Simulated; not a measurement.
MoSi₂N₄, MoSi₂P₄, MoSi₂As₄: one prototype (MoSi₂N₄-type monolayer), with N, P, As on the same site. Each was relaxed with r2SCAN, and the gaps are read on those cells (d direct, i indirect). No spin polarisation and no zero-point or thermal terms; whether a cell exists isn't addressed.

| compound | a (Å) | gap, PBE (eV) | gap, r2SCAN (eV) | gap, HSE06 (eV) |
| --- | --- | --- | --- | --- |
| MoSi₂P₄ | 3.465 | 0.67 d (K) | 0.74 d (K) | 0.96 d (K) |
| MoSi₂As₄ | 3.601 | 0.60 d (K) | 0.67 d (K) | 0.86 d (K) |

Problem. Fill in the row for MoSi₂N₄.

Solution.

| compound | a (Å) | gap, PBE (eV) | gap, r2SCAN (eV) | gap, HSE06 (eV) |
| --- | --- | --- | --- | --- |
| MoSi₂N₄ | 2.893 | 1.80 i (Γ → K) | 1.89 i (Γ → K) | 2.36 i (Γ → K) |

Mo is surrounded by 6 N at 2.08 Å and 6 Mo at 2.89 Å; N is surrounded by 1 Si at 1.74 Å and 3 Mo at 2.08 Å; Si is surrounded by 4 N at 1.74 Å; N is surrounded by 3 Si at 1.74 Å.

Spin-orbit coupling is left out.

The meshes of the hybrids are coarse, so their gaps aren't converged to the digits shown.

For some runs the program warns that the potential is rough where the density is thin, which bears on empty states near the vacuum.

Timing: 15 timed runs behind this (inputs of 7 atoms) took 5.1 s to 11 min of wall time each (median 28 s), on 4 threads of various AMD EPYC and Arm Neoverse processors. For example: PBE band structure (3 runs), 5.1 to 21 s each; HSE06 single point (3 runs), 85 s to 11 min each. Each time covers all that its run computed. The hosts were shared, and the program was a development build.
